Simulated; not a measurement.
Computed with an electronic-structure code, DFT PBE, scalar-relativistic, plane waves, PAW. Cutoff 420 eV, Γ-centred meshes of about 0.25 Å⁻¹ or finer for metals and 0.3 Å⁻¹ for insulators (2π included), Gaussian smearing. No spin polarisation.

This relaxed La2TaF2 cell comes from a structure search over trial cells.

```cif
data_structure
_symmetry_space_group_name_H-M 'P4/nmm:1'
_symmetry_Int_Tables_number 129
_cell_length_a 3.7799
_cell_length_b 3.7799
_cell_length_c 15.6364
_cell_angle_alpha 90.000
_cell_angle_beta 90.000
_cell_angle_gamma 90.000
_cell_volume 223.41
loop_
_atom_site_label
_atom_site_type_symbol
_atom_site_symmetry_multiplicity
_atom_site_Wyckoff_symbol
_atom_site_fract_x
_atom_site_fract_y
_atom_site_fract_z
_atom_site_occupancy
La1 La 2 c 0.50000 0.00000 0.39521 1
La2 La 2 c 0.00000 0.50000 0.17607 1
Ta1 Ta 2 c 0.50000 0.00000 0.03212 1
F1 F 4 f 0.00000 0.00000 0.29242 1
```

Question: Is this structure dynamically stable?

Answer: As far as tested, yes. The phonons at Γ show no imaginary mode. (Phonon run: 8×8×2 k mesh, Gaussian smearing of 0.10 eV.) After random moves of the atoms it relaxes back. Other q points weren't tested. The optical modes at Γ run from 39 to 314 cm⁻¹. La on its first site is surrounded by 4 F at 2.48 Å; around La on its second site lie 4 F at 2.62 Å, 1 Ta at 3.26 Å and 4 Ta at 3.49 Å; Ta is surrounded by 4 Ta at 2.86 Å, 1 La at 3.26 Å and 4 La at 3.49 Å; F is surrounded by 4 La at 2.48–2.62 Å and 4 F at 2.67 Å.

Spin–orbit coupling, which can matter for Ta, is left out. Phonons of metals hang on the k mesh and the smearing.

Wall times, where recorded: PBE cell relaxation (10 atoms), 7.3 min on one thread; PBE phonon run, 12 min on 3 threads. They ran on Arm Neoverse V1. Launch command of the longer: `dft run input.yaml --threads 3 --pin off --max-ram 7680MiB --backend cpu --events-out ev --progress --plain --runs-dir out`. This isn't a like-for-like benchmark. The hosts were shared, so the times are rough. The program was a development build.
